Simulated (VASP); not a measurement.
# A VASP 6.6.1 single-point calculation on YN

INCAR

```
IBRION = -1
NBANDS = 15
NELM = 68
ENCUT = 520
SIGMA = 0.01
ISIF = 2
PREC = Accurate
LASPH = .TRUE.
LREAL = .FALSE.
LCHARG = .FALSE.
ISMEAR = 0
GGA = PS
EDIF = 1E-7
LWAVE = .FALSE.
NSW = 0
```

KPOINTS

```
KPOINTS created by Atomic Simulation Environment
0
Gamma
10 10 10
0 0 0
```

POSCAR

```
Y  N
 1.0000000000000000
     0.0000000000000000    2.4480481424659373    2.4480481424659373
     2.4480481424659373    0.0000000000000000    2.4480481424659373
     2.4480481424659373    2.4480481424659373   -0.0000000000000000
 Y   N
   1   1
Cartesian
 -0.0000000000000000 -0.0000000000000000 -0.0000000000000000
  2.4480481424659368  2.4480481424659368  2.4480481424659368
```

The recommended PBE PAW datasets give the neutral cell 16 valence electrons.

Command

```
mpirun -np 1 vasp_std
```

OSZICAR

```
N       E                     dE             d eps       ncg     rms          rms(c)
DAV:   1     0.498718612888E+02    0.49872E+02   -0.83219E+03  1434   0.107E+03
DAV:   2    -0.196618563676E+02   -0.69534E+02   -0.62899E+02  1919   0.228E+02
DAV:   3    -0.224618943637E+02   -0.28000E+01   -0.27829E+01  1769   0.382E+01
DAV:   4    -0.225077147398E+02   -0.45820E-01   -0.45802E-01  1705   0.501E+00
DAV:   5    -0.225084239321E+02   -0.70919E-03   -0.70919E-03  1732   0.524E-01    0.316E+01
DAV:   6    -0.194120601622E+02    0.30964E+01   -0.78199E+00  1557   0.233E+01    0.332E+01
DAV:   7    -0.191658905281E+02    0.24617E+00   -0.52849E-01  1796   0.630E+00    0.236E+01
DAV:   8    -0.191462771528E+02    0.19613E-01   -0.26322E-01  2003   0.443E+00    0.873E+00
DAV:   9    -0.191212543116E+02    0.25023E-01   -0.36139E-02  1889   0.198E+00    0.156E+00
DAV:  10    -0.191214154765E+02   -0.16116E-03   -0.44537E-03  1515   0.598E-01    0.390E-01
DAV:  11    -0.191213736662E+02    0.41810E-04   -0.30843E-04  1774   0.143E-01
   1 F= -.19121374E+02 E0= -.19121374E+02  d E =-.501933E-18
```

From OUTCAR

```
k-points           NKPTS =     47   k-points in BZ     NKDIM =     47   number of bands    NBANDS=     15

   NELECT =      16.0000    total number of electrons

   dimension x,y,z NGX =    28 NGY =   28 NGZ =   28
   dimension x,y,z NGXF=    56 NGYF=   56 NGZF=   56

  energy-cutoff  :      520.00
  volume of cell :       29.34
      direct lattice vectors                 reciprocal lattice vectors
     0.000000000  2.448048142  2.448048142    -0.204244349  0.204244349  0.204244349
     2.448048142  0.000000000  2.448048142     0.204244349 -0.204244349  0.204244349
     2.448048142  2.448048142  0.000000000     0.204244349  0.204244349 -0.204244349

 k-points in reciprocal lattice and weights: KPOINTS created by Atomic Simulation Env
   0.00000000  0.00000000  0.00000000       0.001
   0.10000000  0.00000000  0.00000000       0.008
   0.20000000  0.00000000  0.00000000       0.008
   0.30000000  0.00000000  0.00000000       0.008
   0.40000000  0.00000000  0.00000000       0.008
   0.50000000  0.00000000  0.00000000       0.004
   0.10000000  0.10000000  0.00000000       0.006
   0.20000000  0.10000000  0.00000000       0.024
   ...

 E-fermi :   4.0404

 k-point     1 :       0.0000    0.0000    0.0000
  band No.  band energies     occupation
      1     -36.7348      2.00000
      2     -16.4060      2.00000
      3     -16.4060      2.00000
      4     -16.4060      2.00000
      5      -8.8732      2.00000
      6       3.9805      2.00000
      7       3.9805      2.00000
      8       3.9805      2.00000
      9       7.0664      0.00000
     10       7.0664      0.00000
     11       7.0664      0.00000
     12       8.0122      0.00000
     13       9.0626      0.00000
     14       9.0626      0.00000
     15      14.6649      0.00000

 k-point     2 :       0.1000    0.0000    0.0000
  band No.  band energies     occupation
      1     -36.7235      2.00000
      2     -16.5307      2.00000
      3     -16.4143      2.00000
      4     -16.4143      2.00000
      5      -8.6973      2.00000
      6       3.3431      2.00000
      7       3.6384      2.00000
      8       3.6384      2.00000
      9       7.1397      0.00000
     10       7.3132      0.00000
     11       7.3132      0.00000
     12       8.6006      0.00000
     13       9.5697      0.00000
     14       9.5697      0.00000
     15      15.3175      0.00000

 k-point     3 :       0.2000    0.0000    0.0000
  band No.  band energies     occupation
      1     -36.6938      2.00000
      2     -16.8367      2.00000
      3     -16.4356      2.00000
      4     -16.4356      2.00000
      5      -8.2477      2.00000
      6       2.1259      2.00000
      7       2.9478      2.00000
      8       2.9478      2.00000
      9       7.3551      0.00000
     10       7.9681      0.00000
     11       7.9681      0.00000
     12       9.8217      0.00000
     13      10.7800      0.00000
     14      10.7800      0.00000
     15      16.8658      0.00000

 ...

  Total       -0.7083028     -0.7083028     -0.7083028     -0.0000000     -0.0000000      0.0000000
  in kB      -38.6758317    -38.6758317    -38.6758317     -0.0000000     -0.0000000      0.0000000
  external PRESSURE =     -38.6758317 kB  Pullay stress =       0.0000000 kB

 POSITION                                       TOTAL-FORCE (eV/Angst)
 -----------------------------------------------------------------------------------
      0.00000      0.00000      0.00000         0.000000     -0.000000      0.000000
      2.44805      2.44805      2.44805        -0.000000      0.000000     -0.000000
 -----------------------------------------------------------------------------------
    total drift:                                0.000000      0.000000      0.000000

  FREE ENERGIE OF THE ION-ELECTRON SYSTEM (eV)
  ---------------------------------------------------
  free  energy   TOTEN  =       -19.1213736662 eV

  energy  without entropy=      -19.1213736662  energy(sigma->0) =      -19.12137367
```

It converged. Results: gap between bands v and c on the k mesh 0.12 eV; least direct gap on the k mesh 0.51 eV; pressure -3.9 GPa. Band v is the last that the valence electrons fill when counted band by band, and c is the next.

One setting is odd (misspelt tag), but here it hardly changes the result.

On sound settings PBEsol gives a gap of 0.12 eV on its mesh and a pressure of -4.1 GPa for the intended cell. This run's energy (σ→0) differs from it by 0 meV an atom.

The run took about 16 s on one core of a shared host (Intel Xeon Platinum 8488C) and held 0.18 GiB at most.
